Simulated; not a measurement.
Equation of state of germanium, fcc

The calculation used DFT, BLYP, plane waves (420 eV) with PAW, scalar-relativistic. The PAW files were generated under PBE, with cores re-solved for the functional.

The cell is scaled uniformly from the relaxed one, with fractional coordinates and shape fixed. Energies are extrapolated to zero smearing, pressures are those at the given smearing. Magnetic state: spin not included.

```csv
V (Å³/atom),E − E₀ (meV/atom),P (GPa)
19.207,60.3,8.08
20.080,25.1,4.83
20.953,6.0,2.19
21.826,0.0,0.06
22.699,4.6,-1.67
23.572,17.7,-3.06
24.445,37.7,-4.18
```

(1) Fit a third-order Birch-Murnaghan equation.

Results:

(1) V₀ = 21.85 Å³/atom, B₀ = 48 GPa, B₀′ = 4.3.

Cost: 7 timed runs behind this (BLYP equation of state) took 0.99 to 1.3 s of wall time each (median 1 s), on 2 threads of Arm Neoverse V1. The hosts were shared, so the times are rough. The program was a development build.
